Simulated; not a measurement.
Level of theory: DFT PBE, scalar-relativistic, plane waves, PAW. All cells share a 420 eV cutoff and Γ-centred k meshes spaced at most about 0.3 Å⁻¹ (about 0.25 or finer for metals, 2π included). No spin polarisation.

These are static total energies at zero pressure.

Two forms of Ge₃P₅ were relaxed alike.

A.

```xyz
8
Lattice="-2.5627 2.5627 5.1269 2.5627 -2.5627 5.1269 2.5627 2.5627 -5.1269" Properties=species:S:1:pos:R:3 pbc="T T T"
Ge    0.0000    0.0000    2.5058
Ge    0.0000    0.0000    7.7480
Ge    0.0000    0.0000    5.1269
P     0.0000    2.5627    2.5634
P     2.5627    0.0000    2.5634
P     0.0000    0.0000    0.0000
P     0.0000    2.5627    0.0000
P     2.5627    0.0000    0.0000
```

B.

```xyz
8
Lattice="3.6074 2.0828 3.1643 -3.6074 2.0828 3.1643 0.0000 -4.1655 3.1643" Properties=species:S:1:pos:R:3 pbc="T T T"
Ge    1.8368    1.0605    4.1012
Ge   -1.8368    1.0605    4.1012
Ge    0.0000   -2.1210    4.1012
P     0.0000    2.2065    5.3388
P     0.0000    0.0000    2.2514
P     0.0000    0.0000    7.3996
P     1.9109   -1.1032    5.3388
P    -1.9109   -1.1032    5.3388
```

**Question.** Which placement of the atoms is lower in energy, and by how much?

**Answer.** B is lower, by 102 meV/atom. The two share one framework of sites and differ in which element sits where. A has space group I4/mmm (No. 139), 16.8 Å³/atom and no gap on its mesh; B has space group R3m (No. 160), 17.8 Å³/atom and no gap. Counting P atoms around Ge (those within 1.25 times the shortest such distance or 1.15 times the sum of covalent radii, 1.27 where that leaves under three; a plus sign parts nearer from farther groups; a slash parts the counts of unlike sites), A has Ge 4/5 and B has Ge 3+3. A holds Ge–Ge units of three or more atoms (shortest 2.62 Å); B holds P–P units of three or more atoms (shortest 2.25 Å). The lower one is the more open, so pressure narrows the difference. Even the lower one lies +0.05 eV/atom against the reference forms of the elements (uncorrected), so neither is stable at this level. In A, Ge on a site of symmetry 4mm is surrounded by 5 P at 2.51–2.56 Å and 1 Ge at 2.62 Å; Ge on a site of symmetry 4/mmm has 4 P at 2.56 Å and 2 Ge at 2.62 Å; P on a site of symmetry -4m2 is surrounded by 4 Ge at 2.56 Å and 2 P at 2.56 Å; 2 more sites not described. In B, around Ge lie 3 P at 2.43–2.49 Å and 3 P at 2.78–2.81 Å; around P on a site of symmetry m lie 1 P at 2.25 Å, 2 Ge at 2.49 Å and 2 Ge at 2.78 Å; P on a site of symmetry 3m is surrounded by 3 Ge at 2.43 Å and 3 Ge at 2.81 Å; 1 more site not described. Both come from invented guesses.

In I4/mmm, R3m an odd number of electrons in the primitive cell allows no gap without spin; a larger cell or a magnetic state could open one. Cells relaxed within their symmetry can be saddle points.
